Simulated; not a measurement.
A set of 12 reactions (carbene extrusion), with CCSD(T)/CBS values in kJ/mol:

```
                                                          reaction     ΔE
                      `C=C(N)CBr` → `C=C(N)Br` + `[CH2]` (triplet)  455.6
                        `CNC(N)=S` → `[CH2]` (triplet) + `NC(N)=S`  412.1
          `C[C@H]1CC[C@H](C)CC1` → `CC1CCCCC1` + `[CH2]` (triplet)  444.5
                   `BC[SiH](C)F` → `BC[SiH2]F` + `[CH2]` (triplet)  488.8
            `CC(=O)[O][GeH3]` → `O=C[O][GeH3]` + `[CH2]` (triplet)  465.2
                            `CC(C)=O` → `CC=O` + `[CH2]` (triplet)  464.8
       `C[C]([GeH3])=[Se]` → `[GeH3][CH]=[Se]` + `[CH2]` (triplet)  457.6
        `CC([SiH3])[SiH2]F` → `F[SiH2]C[SiH3]` + `[CH2]` (triplet)  421.6
                                     `FCC(F)Br` → `FCBr` + `[CH]F`  377.3
                                            `FCCl` → `[CH]F` + HCl  344.6
                   `C[SiH](S)Cl` → `[CH2]` (triplet) + `S[SiH2]Cl`  488.6
`C[CH2][AlH][O][SiH3]` → `[CH3][AlH][O][SiH3]` + `[CH2]` (triplet)  418.2
```

Isolated molecules relaxed with PBE0-D4/def2-TZVP; ΔE leaves out vibrations. CCSD(T)/CBS adds triple-zeta CCSD(T) − MP2 to the extrapolated MP2 energy (def2 sets, frozen cores). Small cases extrapolate CCSD(T) itself. DFT in def2-TZVPP. B3LYP here is the variant with VWN-RPA as its local correlation; programs differ in this. Triplets are unrestricted, without spin–orbit coupling. For Br, Ge, Se outer-core shells are correlated without core-valence functions, which leaves a few kJ/mol of doubt a bond. Scalar relativity is left out up to krypton. One conformer a species, not always the lowest.

Question: Give the mean, mean absolute and largest difference (level minus CCSD(T)/CBS, kJ/mol) for: PBE-D4, ωB97M-V, B2PLYP, PBE, r2SCAN, B3LYP, HF/def2-TZVPP, MP2/def2-TZVPP, CCSD/def2-TZVPP, CCSD(T)/def2-TZVPP, SCS-MP2/def2-QZVPP, HF/CBS(def2), MP2/CBS(def2), CCSD/CBS(def2). (Best estimate.)

Answer: the program gave:
```
             level    mean  mean absolute  largest
            PBE-D4     7.9            7.9     20.6
           ωB97M-V     1.8            2.5      4.9
            B2PLYP    -9.6            9.8    -13.8
               PBE     0.8            3.5     16.7
            r2SCAN   -16.5           23.4    -27.9
             B3LYP   -17.8           17.8    -24.2
     HF/def2-TZVPP  -132.1          132.1   -155.0
    MP2/def2-TZVPP     4.7            4.8     21.4
   CCSD/def2-TZVPP   -21.4           21.4    -26.0
CCSD(T)/def2-TZVPP   -11.2           11.2    -13.3
SCS-MP2/def2-QZVPP     8.3            8.3     10.3
      HF/CBS(def2)  -132.2          132.2   -155.0
     MP2/CBS(def2)    15.7           15.7     27.5
    CCSD/CBS(def2)   -10.2           10.2    -12.6
```

The largest T1 diagnostic in the set is 0.018, for `[CH]F` (customary mark 0.02).

CCSD(T)/CBS is a level of theory with its own doubt, and the functionals carry their triple-zeta basis error, so these figures describe this set and don't rank the functionals.

Wall times of runs on species here (2 to 24 atoms): PBE-D4/def2-TZVPP single point (26 runs), 0.25 to 13 s each on 2 to 4 threads, plus one NVIDIA H100 GPU for 2 of the runs; CCSD(T)/def2-QZVPP single point (4 runs), 0.95 to 20 s each on 2 to 4 threads; B97M-V/def2-TZVPP single point (19 runs), 0.7 to 15 s each on 2 to 4 threads, plus one NVIDIA H100 GPU for one of the runs; MP2/def2-QZVPP single point (21 runs), 5.5 to 41 s each on 2 to 4 threads, plus one NVIDIA H100 GPU for 3 of the runs; PBE0-D4/def2-TZVP relaxation (25 runs), 0.65 to 79 s each on 2 to 4 threads, plus one NVIDIA H100 GPU for 3 of the runs; PBE0-D4/def2-TZVP vibrational analysis (18 runs), 1.5 s to 3.6 min each on 2 to 4 threads, plus one NVIDIA H100 GPU for one of the runs. They ran on various AMD EPYC, Arm Neoverse and Intel Xeon processors (where recorded). Some hosts and some GPUs were shared, so the times are rough. The program was a development build.
